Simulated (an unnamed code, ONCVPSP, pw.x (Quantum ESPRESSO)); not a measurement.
pw.x on diamond Si: one setting changed

Potential: optimised norm-conserving Vanderbilt (ONCV), ONCVPSP 4.0.1.1 (patched build), PBE; core [Ne], reference 3s2 3p2; waves: 3s: rc 1.80 bohr, ncon 4, nbas 7, qcut 4.4 1/bohr, 1 projector; 3p: rc 1.85 bohr, ncon 5, nbas 9, qcut 4.4 1/bohr, 2 projectors, debl 1.7 Ha; d scattering state at 0.11 Ha: rc 1.80 bohr, ncon 4, nbas 8, qcut 5 1/bohr, 2 projectors, debl 1.3 Ha; local part: polynomial inside 1.60 bohr (lpopt 5, dvloc0 0 Ha); core correction: Teter function, fcfact 5, rcfact 1.6.

The reference run (k-mesh 8³, cutoffs 50/200 Ry, Fermi–Dirac 0.01 Ry, mixing_beta 0.4, conv_thr 1e-9, no spin) gives -0.86 GPa at 20.463 Å³/atom, where all-electron LAPW gives -0.05 GPa. This run, with its own iteration cap, changes conv_thr to 1.0, a wrong or extreme entry chosen on purpose.

```
&control
  calculation='scf', prefix='x', pseudo_dir='./', outdir='./tmp', tstress=.true., disk_io='none'
/
&system
  ibrav=0, nat=2, ntyp=1, ecutwfc=50, ecutrho=200, nbnd=11,
  occupations='smearing', smearing='fd', degauss=0.01
/
&electrons
  conv_thr=1, mixing_beta=0.4, electron_maxstep=70
/
ATOMIC_SPECIES
Si 1.0 Si.UPF
CELL_PARAMETERS angstrom
  0.00000000 2.73520428 2.73520428
  2.73520428 0.00000000 2.73520428
  2.73520428 2.73520428 0.00000000
ATOMIC_POSITIONS crystal
Si 0.0000 0.0000 0.0000
Si 0.2500 0.2500 0.2500
K_POINTS automatic
8 8 8 0 0 0
```

```bash
pw.x < Si.scf.in > Si.scf.out
```

How does the run end?

It converges in 1 iterations; the free energy moves by +24.0 meV/atom and the pressure by +5.82 GPa. The result is not a property of the crystal.

```
Message from routine setup:
     using ibrav=0 with symmetry is DISCOURAGED, use correct ibrav instead
     lattice parameter (alat)  =       7.3098  a.u.
     unit-cell volume          =     276.1823 (a.u.)^3
     number of electrons       =         8.00
     number of Kohn-Sham states=           11
     kinetic-energy cutoff     =      50.0000  Ry
     charge density cutoff     =     200.0000  Ry
     scf convergence threshold =      1.0E+00
     Exchange-correlation= PBE
     number of k points=    29  Fermi-Dirac smearing, width (Ry)=  0.0100
     iteration #  1     ecut=    50.00 Ry     beta= 0.40
     the Fermi energy is     5.9015 ev
!    total energy              =     -18.52023848 Ry
     estimated scf accuracy    <       0.05540604 Ry
     smearing contrib. (-TS)   =      -0.00012583 Ry
     The total energy is F=E-TS. E is the sum of the following terms:
     one-electron contribution =       5.05134469 Ry
     hartree contribution      =       1.19369708 Ry
     xc contribution           =      -8.09030032 Ry
     ewald contribution        =     -16.67485410 Ry
     convergence has been achieved in   1 iterations
          total   stress  (Ry/bohr**3)                   (kbar)     P=       49.63
     Message from routine punch:
     Nothing written, as per user request (disk_io='none')
```

The run took about 5.3 s on one core of a shared host (Neoverse-N1, 64 threads, 124 GiB, load 60).

Quantum ESPRESSO was version 7.5.
